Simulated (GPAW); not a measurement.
Input of a GPAW 26.7.0 run:

File run.py:

```python
import numpy as np
from ase.io import read
from ase.units import Ha
from gpaw import PW
from gpaw.dft import DFT
from gpaw.hubbard import aoom

atoms = read('POSCAR')
atoms.set_initial_magnetic_moments([3.0, 0.0])

def hold(setup, l, U, n_smm):
    """Build the Hubbard potential of this atom from a typed occupation matrix."""
    free = setup.hubbard_u.calculate

    def calculate(setup, D_sii):
        energy, dH_sii = free(setup, D_sii)
        m = 2 * l + 1
        first = np.cumsum([0] + [2 * x + 1 for x in setup.l_j])
        blocks = [slice(first[j], first[j] + m) for j, x in enumerate(setup.l_j) if x == l]
        for s, n_mm in enumerate(n_smm):
            _, V_ii = aoom(D_sii[s], l, setup.l_j, setup.n_j, setup.N0_q)
            for i1 in blocks:
                for i2 in blocks:
                    V_ii[i1, i2] *= U / Ha / 2 * (np.eye(m) - 2 * np.array(n_mm))
            dH_sii[s] = V_ii
        return energy, dH_sii

    setup.hubbard_u.calculate = calculate
    return free

# occupation matrices [spin][m][m'] in real spherical harmonics, m = -l ... l
start = {
    0: [[[1.0, 0.0, 0.0, 0.0, 0.0],
         [0.0, 0.0, 0.0, 0.0, 0.0],
         [0.0, 0.0, 1.0, 0.0, 0.0],
         [0.0, 0.0, 0.0, 0.0, 0.0],
         [0.0, 0.0, 0.0, 0.0, 1.0]],
        [[0.0, 0.0, 0.0, 0.0, 0.0],
         [0.0, 0.0, 0.0, 0.0, 0.0],
         [0.0, 0.0, 0.0, 0.0, 0.0],
         [0.0, 0.0, 0.0, 0.0, 0.0],
         [0.0, 0.0, 0.0, 0.0, 0.0]]],
}

dft = DFT(atoms,
          mode=PW(600),
          xc='MGGA_X_R2SCAN+MGGA_C_R2SCAN',
          kpts={'size': (7, 7, 7), 'gamma': True},
          occupations={'name': 'methfessel-paxton', 'order': 0, 'width': 0.05},
          setups={0: ':d,3.0'},
          nbands=16,
          convergence={'density': 0.0001, 'energy': 1e-05},
          maxiter=120,
          symmetry={'point_group': False},
          converge=False,
          txt='gpaw.txt')
free = {a: hold(dft.setups[a], l, 3, start[a]) for a, l in {0: 2}.items()}
dft.converge(steps=12)
for a, calculate in free.items():
    dft.setups[a].hubbard_u.calculate = calculate
dft.converge()
print(f'Energy: {dft.calculate_energy():.6f} eV')
print('Forces (eV/A):')
print(dft.calculate_forces().round(4))
print('Stress (eV/A^3):', dft.calculate_stress().round(6))
print('Moments:', dft.magmoms()[1][:, 2].round(3))
dft.write_converged()
dft.write_gpw_file('gs.gpw')
for a, l in {0: 2}.items():
    setup = dft.setups[a]
    for s, D_ii in enumerate(dft.density.D_asii[a]):
        n_mm = aoom(D_ii, l, setup.l_j, setup.n_j, setup.N0_q)[0]
        print(f'atom {a} spin {s} trace {n_mm.trace():.4f} eigenvalues', *np.linalg.eigvalsh(n_mm).round(3))
        np.savetxt(f'occupation-{a}-{s}.dat', n_mm, fmt='%8.4f')
```

POSCAR

```
CrN
1.0
    2.8962474667      0.0000000000      0.0000000000
   -1.4481237334      2.5082238818      0.0000000000
    0.0000000000      0.0000000000      2.8265940400
Cr N
1 1
Direct
    0.0000000000      0.0000000000      0.0000000000
    0.6666666667      0.3333333333      0.5000000000
```

Potentials or basis: GPAW PAW data sets (gpaw-data 1.2.1), pw.

Command:

```sh
$ OMP_NUM_THREADS=1 python run.py
```

(1) Estimate the net moment.

(2) Predict the band gap on the k mesh.

## Answers

(1) 3.00 μB per cell.

(2) none (metal or under the smearing width).

Caveat: the cutoff is short for stress and forces, so pressures can be off by a GPa or more; the occupation matrix was held by a function in the script for the first cycles and then freed; the end state hangs on it; the PAW data sets were made with another functional, which shifts forces and pressure a little; a cell with one magnetic atom can't hold antiferromagnetic order, which such compounds often take.

The GPAW run behind this (2 atoms in its input) took 36 min (wall time) on one thread of Intel Xeon at 2.5 GHz (Skylake/Cascade Lake). The host was shared, so the time is rough.
